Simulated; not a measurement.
## NdSb: from a guess to a relaxed structure

The calculation used an electronic-structure code, DFT PBE, scalar-relativistic, plane waves, PAW, and for the lanthanide a 4f-in-core norm-conserving potential. Cutoff 660 eV, Gaussian smearing, Γ-centred meshes. Cell and atoms relax first on a coarse mesh, the cell is then made exact in the group found at 0.06 to 0.08 Å, and last on a converged mesh; the steps can't lower the symmetry of their start. No spin polarisation.

Recipe of this trial structure of NdSb: species swapped into a database cell of BaPd (P6_3/mmc, No. 194), with Nd on the Ba sites and Sb on the Pd sites. Its size is a rough estimate.

Space group P6_3/mmc (No. 194). a = 5.368 Å, b = 5.368 Å, c = 5.734 Å, α = 90.00°, β = 90.00°, γ = 120.00°
```tsv
atom	site	symmetry	x	y	z
Nd	2c	-6m2	0.6667	0.3333	0.7500
Sb	2a	-3m.	0.0000	0.0000	0.5000
```

Energies over the elements count from the elements' standard structures at the same level, with no fitted energy shifts.

**Question.** Where does the relaxation end?

**Answer.** The symmetry stays P6_3/mmc (No. 194). The end has the anti-nickel arsenide type. The volume per atom shrinks by 10.2 %, from 35.8 to 32.1 Å³. The shortest distance goes from 2.87 Å (Sb–Sb) to 3.19 Å (Nd–Sb). The ratio c/a of the conventional cell changes by a factor of 1.37. Conventional cell: a = 4.658 Å, c = 6.836 Å. Nd has 6 Sb at 3.19 Å; Sb has 6 Nd at 3.19 Å and 2 Sb at 3.42 Å.

```xyz
4
Lattice="4.6584 0.0000 0.0000 -2.3292 4.0343 0.0000 0.0000 0.0000 6.8358" Properties=species:S:1:pos:R:3 pbc="T T T"
Nd    2.3292    1.3448    5.1268
Nd    0.0000    2.6895    1.7089
Sb    0.0000    0.0000    3.4179
Sb    0.0000    0.0000    0.0000
```

**Question.** How does it come out in energy, and is it a metal?

**Answer.** The energy over the elements is −1.09 eV/atom and the gap on the 12×12×6 mesh of the 4-atom cell is 0 eV (a metal).

The last run used Gaussian smearing of 0.10 eV. Spin–orbit coupling, which can matter for Sb, is left out. A structure relaxed within its symmetry needn't be a true minimum. Another cell of the same search, in Fm-3m, lies 113 meV/atom lower, so this cell isn't the stable form at this level.

The lanthanide is trivalent by construction, without f bands, f moments or other valences. The reference runs of the other elements, and any phases without the lanthanide, used 420 eV, which shifts energies against them by under 10 meV/atom. The lanthanide's reference is the lowest of its hcp, dhcp and fcc cells.

Timing: 3 of the runs behind this (PBE cell relaxation; inputs of 2 to 4 atoms) took 25 s to 3.8 min of wall time each, on one thread of Intel Xeon Platinum 8375C (Ice Lake). Launch command: `dft run input.yaml --threads 1 --pin off --max-ram 2816MiB --backend cpu --events-out ev --progress --plain --runs-dir out`. The hosts were shared, and the program was a development build.
